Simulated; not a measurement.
A single layer of GdSBr after relaxation:

```
CELL_PARAMETERS angstrom
3.93775 0.00000 0.00000
-1.96887 3.41019 0.00000
0.00000 0.00000 32.00000
ATOMIC_POSITIONS crystal
Gd 0.00000 0.00000 0.50660
S 0.33333 0.66667 0.54991
Br 0.33333 0.66667 0.44349
```

Theory: DFT PBE+U+D3(BJ), scalar-relativistic, plane waves, PAW. Plane waves to 420 eV, a k mesh through Γ of 9×9×1 on the computed 3-atom cell and Gaussian smearing (0.02 eV); U_eff Gd 6.00 eV on the f shells (Löwdin-orthogonalised atomic orbitals); collinear spin with starting moments 7.7 0.0 0.0 μB. The sheet is isolated along c (Coulomb cut-off).

For the sheet, the band gap on the sampled k points is 2.47 eV, the least direct gap is 2.49 eV (nearly direct) and the ionisation potential from the Kohn-Sham band edge is 7.43 eV (top face), 6.72 eV (bottom face). The electron affinity from the Kohn-Sham band edge is 4.96 eV (top face), 4.25 eV (bottom face), the moment is 7.00 μB per cell and the bader charges (e) is Gd1 1.79, S2 -1.11, Br3 -0.68.

The state reached may not be the lowest one. Spin-orbit coupling is left out, which matters for the bands of heavy elements. The sheet is a generated trial structure of the 1H type, which may not exist.

Time and hardware: the PBE+U+D3(BJ) single point behind this (3 atoms in its input) took 57 s (wall time) on 4 threads of Arm Neoverse V1, with a peak memory of 1.2 GiB. Command: `dft run input.yaml --threads 4 --pin off --max-ram 10240MiB --backend cpu --events-out ev --progress --plain --runs-dir out`. The host was shared, and the program was a development build.
